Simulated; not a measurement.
Input and command of a calculation (plane waves; scalar-relativistic PAW potentials unless the input names others):

```yaml
crystal:
  lattice:
    - [4.4595620655, 0.0, 0.0]
    - [-2.2297810328, 3.8620940385, 0.0]
    - [0.0, 0.0, 15.4147448775]
  atoms:
    - { symbol: Sn, position: [0.0, 0.0, 0.0] }
    - { symbol: Te, position: [0.6666666667, 0.3333333333, 0.121284214] }
    - { symbol: Sn, position: [0.3333333333, 0.6666666667, 0.25] }
    - { symbol: Te, position: [0.6666666667, 0.3333333333, 0.378715786] }
    - { symbol: Sn, position: [0.0, 0.0, 0.5] }
    - { symbol: Te, position: [0.3333333333, 0.6666666667, 0.621284214] }
    - { symbol: Sn, position: [0.6666666667, 0.3333333333, 0.75] }
    - { symbol: Te, position: [0.3333333333, 0.6666666667, 0.878715786] }
basis:
  ecutwfc: 420
kpoints:
  mp_grid: { grid: [12, 12, 3] }
hamiltonian:
  xc: pbe
scf:
  occupations: { method: gaussian, width: 0.01 }
  max_iter: 75
output:
  forces: true
  eigenvalues: true
  stress: true
accuracy: [1, 2]
```

```bash
dft run input.yaml --threads 1 --pin off --max-ram 2560MiB --backend cpu --events-out ev --progress --plain --runs-dir out
```

Task: What will the program do with this input?

Result: The program refuses it, because of a value of the wrong type (accuracy: not typed → [1, 2]). Without that key it is accepted.

Abridged log:
```
Error: YAML parse error: error: line 28 column 11: expected string scalar
  --> <input>:28:11
   |
26 |   eigenvalues: true
27 |   stress: true
28 | accuracy: [1, 2]
   |           ^ expected string scalar
```